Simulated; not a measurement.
Method: DFT PBE, scalar-relativistic, plane waves, PAW. All cells share a 420 eV cutoff and Γ-centred k meshes spaced at most about 0.3 Å⁻¹ (about 0.25 or finer for metals, 2π included). No spin polarisation.

All energies are static (0 K, no zero-point motion).

Two forms of Mg2Cd3Te were relaxed alike.

A. Space group P6mm (No. 183), hexagonal, a = 6.021 Å, c = 5.010 Å. Mg is surrounded by 6 Cd at 3.02–3.08 Å, 3 Mg at 3.48 Å and 3 Te at 3.66 Å; Cd is surrounded by 4 Cd at 3.01 Å, 4 Mg at 3.02–3.08 Å and 2 Te at 3.32 Å; Te has 6 Cd at 3.32 Å and 6 Mg at 3.66 Å.

B. Space group P6/mmm (No. 191), hexagonal, a = 5.928 Å, c = 5.108 Å. Around Mg lie 6 Cd at 3.07 Å, 3 Mg at 3.42 Å and 3 Te at 3.42 Å; around Cd lie 4 Cd at 2.96 Å, 4 Mg at 3.07 Å and 4 Te at 3.91 Å; Te is surrounded by 6 Mg at 3.42 Å and 12 Cd at 3.91 Å.

Problem. Which is lower in energy, and by how much?

Solution. A is lower, by 22 meV/atom. A has space group P6mm (No. 183), 26.2 Å³/atom and no gap on its mesh; B has space group P6/mmm (No. 191), 25.9 Å³/atom and no gap. Counting Cd or Mg atoms around Te (for each partner element, those within 1.25 times its shortest distance or 1.15 times the sum of covalent radii, where it is the nearest in units of that sum or under 1.3; the shortest distance is added where it is long for a bond), A has Te 6 and B has Te 6 from 3.4 Å. Both come from invented guesses.

For metals, differences of a few meV/atom aren't resolved. These runs have no spin–orbit coupling, which can matter for Te. Cells relaxed within their symmetry can be saddle points.
